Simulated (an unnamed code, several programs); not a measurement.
SiO2 built on the anatase prototype, relaxed with r2SCAN in the unnamed code (plane waves, PAW): space group I4_1/amd (No. 141), tetragonal; conventional cell a = 3.490 Å, c = 8.406 Å, 8.53 Å³ an atom. Si is surrounded by 6 O at 1.76–1.78 Å; O is surrounded by 3 Si at 1.76–1.78 Å. The cell was then scaled with its shape and fractional coordinates held, which makes it stiffer than a relaxed compression. All values are calculated for a non-magnetic cell, which may be hypothetical.

```csv
V (Å³/atom),E (meV/atom)
8.019,32.18
8.275,7.63
8.531,0.00
9.043,26.25
```

**Question.** Pass a cubic E = c₀ + c₁u + c₂u² + c₃u³, with u = V − 8.467 Å³, through these points.

**Answer.** c₀ = 0.45, c₁ = -14.316, c₂ = 115.857, c₃ = -22.9726 (meV and Å³).

**Question.** Where is the minimum, and what bulk modulus follows?

**Answer.** dE/du = 0 at u = +0.063, so V₀ = 8.53 Å³. B = V₀ d²E/dV² = 8.53 × (2c₂ + 6c₃u) = 8.53 × 223.036 = 1902 meV/Å³, and 1 meV/Å³ is 0.16022 GPa: 305 GPa. A third-order Birch-Murnaghan fit to all five points gives 8.53 Å³ and 302 GPa.

**Question.** Predict the energy and the pressure at the withheld volume, 8.787 Å³.

**Answer.** With u = +0.320: E ≈ 6.98 meV and P = −dE/dV ≈ -8.46 GPa. The run gives 6.90 meV and, from its stress, -8.42 GPa.

Run times: 5 of the runs behind this (r2SCAN single point; inputs of 6 atoms) needed 11 to 20 s of wall time each (median 15 s), on 2 threads of AMD EPYC 7571. Launch command: `dft run input.yaml --threads 2 --pin off --max-ram 3686MiB --backend cpu --events-out ev --progress --plain --runs-dir out`. The hosts were shared with other jobs. The unnamed code was a development build.
